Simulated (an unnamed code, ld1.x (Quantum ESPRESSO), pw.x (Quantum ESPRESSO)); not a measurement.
## Equation-of-state test of one PAW potential (manganese)

ld1.x (Quantum ESPRESSO) 7.5 input, shortened:

```
&input
   title='Mn', zed=25., rel=1, dft='PBE', iswitch=3,
   config='[Ar] 3d5 4s2 4p0'
 /
 &inputp
   pseudotype=3, lpaw=.true., tm=.true., lloc=-2, rcloc=1.15,
   nlcc=.false.,
   which_augfun='GAUSS', rmatch_augfun=1.05
 /
6
3S  1  0   2.00   0.00  1.15  1.35  0.0
4S  2  0   2.00   0.00  1.15  1.35  0.0
3P  2  1   6.00   0.00  1.25  1.30  0.0
4P  3  1   0.00   0.00  1.25  1.30  0.0
3D  3  2   5.00   0.00  1.70  2.05  0.0
3D  3  2   0.00  -0.15  1.70  2.05  0.0
 &test
   configts(1)='3s2 3p6 3d5 4s2 4p0'
 /
```

Atomic tests: configuration tests: 1 of 7 tests not solved or not reliable; lowest eigenvalue of the overlap operator: -0.06 (s channel); it is negative, so in a basis up to 400 Ry S is not positive definite.

Crystal test: bcc Mn in pw.x 7.5, no spin, 16³ k-points, Fermi–Dirac smearing 0.01 Ry, cutoffs 110/880 Ry. The lattice is a test structure that the element need not adopt, and mesh and smearing are coarse. Spin polarisation and strong correlation are left out, which matters for this element.

pw.x input:

```
&control
  calculation='scf', prefix='x', pseudo_dir='./', outdir='./tmp', tstress=.true., disk_io='low'
/
&system
  ibrav=0, nat=1, ntyp=1, ecutwfc=110, ecutrho=880, nbnd=15,
  occupations='smearing', smearing='fd', degauss=0.01
/
&electrons
  conv_thr=1e-09, mixing_beta=0.4, electron_maxstep=70
/
ATOMIC_SPECIES
Mn 1.0 Mn.UPF
CELL_PARAMETERS angstrom
  -1.39290629 1.39290629 1.39290629
  1.39290629 -1.39290629 1.39290629
  1.39290629 1.39290629 -1.39290629
ATOMIC_POSITIONS crystal
Mn 0.0000 0.0000 0.0000
K_POINTS automatic
16 16 16 0 0 0
```

```bash
pw.x < Mn.scf.in > Mn.scf.out
```

Q: How does the run end?

A: Failed (cdiaghg: S matrix not positive definite). The atomic test gives a lowest overlap eigenvalue of -0.06 in the s channel. The ghost test of this file was not conclusive. Its overlap operator is not positive definite. Atomic configuration tests: 1 of 7 tests not solved or not reliable. The log shows:

```
     lattice parameter (alat)  =       4.5591  a.u.
     unit-cell volume          =      72.9495 (a.u.)^3
     number of electrons       =        15.00
     number of Kohn-Sham states=           15
     kinetic-energy cutoff     =     110.0000  Ry
     charge density cutoff     =     880.0000  Ry
     scf convergence threshold =      1.0E-09
     Exchange-correlation= SLA  PW   PBX  PBC
     number of k points=   145  Fermi-Dirac smearing, width (Ry)=  0.0100
     iteration #  1     ecut=   110.00 Ry     beta= 0.40
     total energy              =    -286.49887926 Ry
     estimated scf accuracy    <       0.20942497 Ry
     iteration #  2     ecut=   110.00 Ry     beta= 0.40
     total energy              =    -286.75957392 Ry
     estimated scf accuracy    <       0.30865408 Ry
     iteration #  3     ecut=   110.00 Ry     beta= 0.40
     negative rho (up, down):  1.304E-02 0.000E+00
     total energy              =    -287.53213160 Ry
     estimated scf accuracy    <       2.90527944 Ry
     iteration #  4     ecut=   110.00 Ry     beta= 0.40
     negative rho (up, down):  8.763E-02 0.000E+00
     total energy              =    -288.42722884 Ry
     estimated scf accuracy    <       3.72390041 Ry
     [... 10 iterations left out ...]
     iteration # 15     ecut=   110.00 Ry     beta= 0.40
     negative rho (up, down):  3.618E-01 0.000E+00
     total energy              =    -286.44867596 Ry
     estimated scf accuracy    <       1.26989385 Ry
     iteration # 16     ecut=   110.00 Ry     beta= 0.40
     negative rho (up, down):  3.011E-01 0.000E+00
     total energy              =    -287.14945946 Ry
     estimated scf accuracy    <       1.00552099 Ry
     iteration # 17     ecut=   110.00 Ry     beta= 0.40
     negative rho (up, down):  9.691E-01 0.000E+00
     total energy              =    -284.49341931 Ry
     estimated scf accuracy    <       5.20786778 Ry
     iteration # 18     ecut=   110.00 Ry     beta= 0.40
     Error in routine cdiaghg (56):
     S matrix not positive definite
```
